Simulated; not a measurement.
TiOSe, ZrOSe, HfOSe: one prototype (Janus 1T monolayer), with Ti, Zr, Hf on the same site. Each was relaxed with r2SCAN in a plane-wave code, and the gaps are read on those cells (d direct, i indirect). Simulated, non-magnetic, generated structures, which need not be known phases.

```
compound  a (Å)            gap, PBE (eV)         gap, r2SCAN (eV)          gap, HSE06 (eV)
   TiOSe  3.225  0.17 i (Γ → K–Γ (0.30))  0.31 i (Γ → K–Γ (0.30))  0.82 i (Γ → K–Γ (0.30))
   ZrOSe  3.486  1.08 i (Γ → Γ–M (0.67))  1.38 i (Γ → Γ–M (0.64))  1.85 i (Γ → Γ–M (0.67))
```

Problem. Fill in the row for HfOSe.

Solution.

| compound | a (Å) | gap, PBE (eV) | gap, r2SCAN (eV) | gap, HSE06 (eV) |
| --- | --- | --- | --- | --- |
| HfOSe | 3.454 | 1.20 i (Γ → Γ–M (0.80)) | 1.52 i (Γ → Γ–M (0.80)) | 1.99 i (Γ → Γ–M (0.80)) |

Hf is surrounded by 3 O at 2.15 Å and 3 Se at 2.64 Å; O is surrounded by 3 Hf at 2.15 Å; Se is surrounded by 3 Hf at 2.64 Å.

Spin-orbit coupling is left out, which matters wherever the heavy atoms make up the band edges.

Where an edge lies off the special points, it is a point of the mesh or the k point where a search put PBE's edge or least direct gap, reused for the other functionals, whose own edges may lie a little apart.

The meshes of the hybrids are coarse, so their gaps aren't converged to the digits shown.

For some runs the program warns that the potential is rough where the density is thin, which bears on empty states near the vacuum.

Timing: 15 timed runs behind this (inputs of 3 atoms) took 5.7 to 97 s of wall time each (median 36 s), on 2 to 4 threads of AMD EPYC 7R13 (Zen 3) or Intel Xeon Platinum 8259CL (Skylake/Cascade Lake), plus one NVIDIA H100 GPU for 6 of the runs. The hosts were shared, and the program was a development build.
